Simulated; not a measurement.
This input for YS in the wurtzite structure was spoiled on purpose:

```yaml
crystal:
  lattice:
    - [4.269995320288, 2.88673493344e-11, 0.0]
    - [-2.134997660169, 3.697924421396, 0.0]
    - [0.0, 0.0, 7.2802122892]
  atoms:
    - { symbol: "Y", position: [0.6666666666667, 0.3333333333333, -0.00525496] }
    - { symbol: "Y", position: [0.3333333333333, 0.6666666666667, 0.49474504] }
    - { symbol: S, position: [0.6666666666667, 0.3333333333333, 0.63045496] }
    - { symbol: S, position: [0.3333333333333, 0.6666666666667, 0.13045496] }
basis:
  ecutwfc: 420
  ecutrho_ratio: 4
kpoints:
  mp_grid: { grid: [10, 10, 6] }
hamiltonian:
  xc: pbe
scf:
  occupations: { method: gaussian, width: 0.05 }
  max_iter: 2
output:
  forces: true
  stress: true
```

Launched as:
```sh
dft run input.yaml --threads 2 --pin off --max-ram 2662MiB --backend cpu --events-out ev --progress --plain --runs-dir out
```

Problem. What is wrong with it?

Solution. Too few SCF iterations. Against the sound input: scf.max_iter: 2.

What the program printed:

SCF trace (energy estimate counted from the last row):
```
iteration  ΔE (eV)  density residual (eV)
        1   -0.005                3.38e-2
        2    0.000                7.74e-3
```

```
Error: did not converge after 2 iterations: dr2 = 7.74e-3 (threshold 1.15e-7), under the density mixer `msr1`, which `scf.mixing.algorithm: auto` chose by the deck's other keys (type `scf.mixing.algorithm: msr1` to keep it); raise `scf.max_iter`, which need not help a stalled SCF, or adjust the mixing (`scf.mixing`) or, under a smearing, its width (`scf.occupations.width`, in either direction: another width is another result); this SCF holds its density and magnetisation to the symmetry operations that it keeps, and cannot end on a state that breaks one of them: if the state sought breaks one, re-run with `crystal.symmetry.detect: false`, without `crystal.symmetry.time_reversal: true`, on a non-collinear deck whose state breaks time reversal, with `crystal.symmetry.time_reversal: false` beside it (there exact exchange or a DFT+U term alone can polarise the run; a magnetic state wants starting …
```

The run ended without convergence. Run time: 2.6 s on 2 threads of Arm Neoverse V2, with other jobs on the host, peak memory 0.36 GiB. The run before the change (PBE, 420 eV, 10×10×6 mesh) gave:

```tsv
run	P (GPa)	gap on the mesh (eV)	cell moment (μB)	largest force component (eV/Å)
sound	0.0	metal	–	0.001
```

This is a trial structure; measured cells of the compound in the Crystallography Open Database are in space group Fm-3m (rock salt).
